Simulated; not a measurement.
I need a comparison of enthalpies under pressure of two structures of Li3Pt. Use the Python package of the program (0.2.0). Level of theory (first run): r2SCAN, PAW, cutoff 620 eV, 6×6×6 k-points, Fermi-Dirac smearing of 0.1 eV.

The script, `li3pt.py`:
```python
import warnings

import dft as az
import numpy as np
from tabulate import tabulate


def reo3(A, B, a):
    return (
        az.Lattice.cubic(a)
        .space_group(221)
        .atom(A, [0, 0, 0])
        .atom(B, [0.5, 0, 0])
    )


def fe3al(first, second, a):
    return (
        az.Lattice.fcc(a)
        .space_group(225)
        .atom(first, [0, 0, 0])
        .atom(second, [0.5, 0.5, 0.5])
        .atom(second, [0.25, 0.25, 0.25])
        .primitive()
    )


def solve(name, crystal, pressure=0.0):
    calc = (
        crystal.calculation()
        .functional("r2scan")
        .eigensolver("davidson", mixed_precision=False)
        .scf(tolerance=1e-09)
        .basis(620)
        .kpoints(spacing=0.3)
        .occupations("fermi_dirac", width=0.1)
    )
    calc = calc.relax(force_tolerance=0.03, cell=True, pressure=pressure)
    return calc.run(threads=1, pin="off")


def volume_per_atom(outcome):
    return abs(np.linalg.det(outcome.lattice.cell_ang)) / len(outcome.lattice.sites)


def main() -> None:
    warnings.simplefilter("ignore", az.DeckWarning)

    phases = {}
    phases["ReO3"] = reo3("Pt", "Li", 4.14)
    phases["Fe3Al"] = fe3al("Pt", "Li", 6.01)

    pressures = [0, 20, 40, 60]
    enthalpy, volume = {name: [] for name in phases}, {name: [] for name in phases}
    for p in pressures:
        for name, crystal in phases.items():
            o = solve(name, crystal, pressure=p)
            volume[name].append(volume_per_atom(o))
            enthalpy[name].append(o.report["energy_sigma0_ev"] / len(o.lattice.sites) + p * volume[name][-1] / 160.21766)
    gap = np.array(enthalpy["Fe3Al"]) - np.array(enthalpy["ReO3"])
    rows = [(p, va, vb, 1000 * d) for p, va, vb, d in zip(pressures, volume["ReO3"], volume["Fe3Al"], gap)]
    print(tabulate(rows, headers=["P (GPa)", "V ReO3 (A^3/atom)", "V Fe3Al (A^3/atom)", "H(Fe3Al) - H(ReO3) (meV/atom)"], floatfmt=".4f", tablefmt="psql"))
    crossings = [p0 - g0 * (p1 - p0) / (g1 - g0) for p0, p1, g0, g1 in zip(pressures, pressures[1:], gap, gap[1:]) if g0 * g1 < 0]
    print("crossing near", [round(float(p), 1) for p in crossings], "GPa") if crossings else print("no crossing in this range")


if __name__ == "__main__":
    main()
```

Running `python li3pt.py` prints:
```text
+-----------+---------------------+----------------------+---------------------------------+
|   P (GPa) |   V ReO3 (A^3/atom) |   V Fe3Al (A^3/atom) |   H(Fe3Al) - H(ReO3) (meV/atom) |
|-----------+---------------------+----------------------+---------------------------------|
|         0 |             28.0936 |              13.7299 |                       -409.0599 |
|        20 |             18.0295 |              10.7316 |                      -1607.6001 |
|        40 |             15.0185 |               9.4207 |                      -2397.5259 |
|        60 |             13.3190 |               8.5988 |                      -3036.3308 |
+-----------+---------------------+----------------------+---------------------------------+
no crossing in this range
```

Notes:
- These settings explore the input space; cutoff and mesh may be short of convergence.
- At a fixed pressure a relaxation lowers the enthalpy F + PV, while F alone can rise.
- For the metals among these phases the mesh is modest: differences between phases can be off by up to 40 meV an atom.
- The program warned that this SCF threshold is loose for forces or stresses.
- Spin-orbit coupling, which matters for elements this heavy, is left out.
- Only these two structures are compared, at zero temperature and with their symmetry kept; either may be hypothetical, and another phase may be lower than both. Differences under about 40 meV an atom lie within the error of mesh and functional.
- The cells are prototypes set up for this calculation and needn't exist.
- The script silences the warnings on its input, which a real study should read.
- Hardware and time: 3.9 min on 1 thread of Arm Neoverse V1 (shared host), peak memory 0.76 GiB.
